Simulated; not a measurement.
Kick test of a cell of SiP

It was reached by relaxing an invented guess, and it needn't be the stable form of this composition.

Theory: DFT PBE, scalar-relativistic, plane waves, PAW. Plane waves to 420 eV, a k mesh through Γ of 24×24×12 on the computed 2-atom cell and Gaussian smearing (0.10 eV); no spin polarisation.

The cell below (2 atoms, space group P6/mmm (No. 191)) is relaxed within its symmetry.

```cif
data_structure
_symmetry_space_group_name_H-M 'P 1'
_symmetry_Int_Tables_number 1
_cell_length_a 2.6307
_cell_length_b 2.6307
_cell_length_c 4.8905
_cell_angle_alpha 90.000
_cell_angle_beta 90.000
_cell_angle_gamma 120.000
_cell_volume 29.31
loop_
_atom_site_label
_atom_site_type_symbol
_atom_site_fract_x
_atom_site_fract_y
_atom_site_fract_z
_atom_site_occupancy
Si1 Si 0.00000 0.00000 0.50000 1
P1 P 0.00000 0.00000 0.00000 1
```

For the test a repeat of it with 4 atoms (edges 2.63, 4.56, 4.89 Å) was strained at random (σ = 1.5 % a component), the atoms were moved at random (σ = 0.15 Å), and all was relaxed again on a coarse 8×6×4 mesh (in the run’s order of axes) with 0.20 eV smearing, with no symmetry imposed.

An odd number of electrons in the primitive cell allows no gap without spin; a larger cell or a magnetic state could open one. The cell is a metal run without spin; a magnetic state may lie lower.

Question: Is the structure stable against such a distortion?

Answer: It doesn't return. The energy falls by 132 meV/atom on that mesh, the volume changes by 9.6 %, and the end has space group Pmma (No. 51) at a loose tolerance. Relaxed again on a 14×10×12 mesh with 0.10 eV smearing, the new structure lies 146 meV/atom below the first (mesh in the axes of the run's cell; the cell below is made exact in the group named). Space group Pmma (No. 51), orthorhombic, a = 3.318 Å, b = 4.948 Å, c = 3.937 Å. Si has 2 P at 2.49 Å, 2 Si at 2.49 Å and 2 Si at 2.66 Å; P has 2 P at 2.25 Å and 2 Si at 2.49 Å.

Space group Pmma (No. 51). a = 3.318 Å, b = 4.948 Å, c = 3.937 Å, α = 90.00°, β = 90.00°, γ = 90.00°
```json
{"atom": "Si", "site": "2e", "symmetry": "mm2", "x": "0.7500", "y": "0.0000", "z": "0.7634"}
{"atom": "P", "site": "2f", "symmetry": "mm2", "x": "0.2500", "y": "0.5000", "z": "0.3073"}
```

Wall times, where recorded: PBE single point (4 atoms), 2.5 s; PBE cell relaxation (3 runs, 2 to 4 atoms), 44 s to 2.6 min each. They ran on one thread of Arm Neoverse V2. Launch command: `dft run input.yaml --threads 1 --pin off --max-ram 2048MiB --backend cpu --events-out ev --progress --plain --runs-dir out`. This isn't a like-for-like benchmark. The hosts were shared, and the program was a development build.
